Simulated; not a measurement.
The calculation used DFT PBE, scalar-relativistic, plane waves, PAW. Settings: cutoff 420 eV, Γ-centred meshes spaced at most about 0.3 Å⁻¹, and about 0.25 Å⁻¹ or finer for metals (2π included), Gaussian smearing. No spin polarisation in the final relaxations.

All energies are static (0 K, no zero-point motion).

Two forms of As2O5 were relaxed alike.

A.

Space group P6_222 (No. 180). a = 5.873 Å, b = 5.873 Å, c = 9.431 Å, α = 90.00°, β = 90.00°, γ = 120.00°
| atom | site | symmetry | x | y | z |
| --- | --- | --- | --- | --- | --- |
| As | 6j | ..2 | 0.1690 | 0.8310 | 0.8333 |
| O | 6f | 2.. | 0.0000 | 0.5000 | 0.9176 |
| O | 3b | 222 | 0.0000 | 0.0000 | 0.8333 |
| O | 6g | .2. | 0.0000 | 0.6889 | 0.6667 |

B.

Space group Cmmm (No. 65). a = 5.900 Å, b = 11.062 Å, c = 3.580 Å, α = 90.00°, β = 90.00°, γ = 90.00°
```json
{"atom": "As", "site": "4j", "symmetry": "m2m", "x": "0.5000", "y": "0.1621", "z": "0.5000"}
{"atom": "O", "site": "4i", "symmetry": "m2m", "x": "0.5000", "y": "0.1432", "z": "0.0000"}
{"atom": "O", "site": "4f", "symmetry": "..2/m", "x": "0.2500", "y": "0.2500", "z": "0.5000"}
{"atom": "O", "site": "2c", "symmetry": "mmm", "x": "0.5000", "y": "0.0000", "z": "0.5000"}
```

Question: Which is lower in energy, and by how much?

Answer: B is lower, by 14 meV/atom. A has space group P6_222 (No. 180), 13.4 Å³/atom and no gap on its mesh; B has space group Cmmm (No. 65), 16.7 Å³/atom and no gap. Counting O atoms around As (those within 1.25 times the shortest such distance or 1.15 times the sum of covalent radii), A and B both have As 5. The lower one is the more open, so pressure narrows the difference. Both come from invented guesses. A third cell relaxed alike, in Amm2, lies 243 meV/atom below the lower of the two; the Cmmm cell fell into it when its atoms were moved at random. The part of the Crystallography Open Database at hand lists As2O5 in space groups No. 19, 92; no cell shown has one of them.

The k mesh leaves some 4 meV/atom of noise in the energy of each metallic cell. The zero gap of Cmmm may come from the functional, which often closes small gaps. Cells relaxed within their symmetry can be saddle points; a later kick test found a lower structure for As2O5 Cmmm.

Time and hardware: 3 of the runs behind this (PBE cell relaxation; inputs of 7 to 21 atoms) needed 76 s to 8.1 min of wall time each, on one thread of Arm Neoverse V1. Launch command: `dft run input.yaml --threads 1 --pin off --max-ram 2560MiB --backend cpu --events-out ev --progress --plain --runs-dir out`. The hosts were shared, so the times are rough. The program was a development build.
